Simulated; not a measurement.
Here is a calculation.

File input.yaml:

```yaml
crystal:
  lattice:
    - [3.00943415, 0.0, 0.0]
    - [-1.50471708, 2.60624643, 0.0]
    - [0.0, 0.0, 2.93705863]
  atoms:
    - { symbol: Ti, position: [0.0, 0.0, 0.0] }
    - { symbol: O, position: [0.6666666667, 0.3333333333, 0.5] }
hamiltonian:
  xc: { exchange: r2scan, correlation: r2scan, exx: { coeff: 0.1 } }
  pseudopotentials: { kind: paw }
kpoints:
  mp_grid: { grid: [6, 6, 5] }
scf:
  occupations: { method: fermi_dirac, width: 0.05 }
output:
  forces: true
  stress: true
  eigenvalues: true
  write_density: true
  write_potential: true
  elf: true
  volumetric_format: npy
```

Potentials or basis: built-in PAW.

Run with:

```bash
$ dft run input.yaml --threads 2 --pin off --max-ram 5632MiB --backend cpu --events-out ev --progress --plain --runs-dir out
```

**Question.** What does it give for the band gap on the k mesh?

**Answer.** None (metal or under the smearing width).

**Question.** Predict the pressure.

**Answer.** -33.2 GPa.

Stress tensor (GPa, compression positive):
```
-35.25   0.00   0.00
  0.00 -35.25   0.00
  0.00   0.00 -29.16
```

Caveat: the k mesh is coarse (spacing up to 0.43 Å⁻¹), so the values aren't converged, least of all with exact exchange; the pressure on the cell as given is tens of GPa; the PAW data sets come from PBE, with cores solved anew for the run's functional, which leaves a small shift of forces and pressure; the thresholds are loose for stress.

Run time: the run behind this (2 atoms in its input) took 25 s (wall time) on 2 threads of Intel Xeon Platinum 8259CL (Skylake/Cascade Lake), with a peak memory of 1.1 GiB. The host was shared with other jobs. The program was a development build.
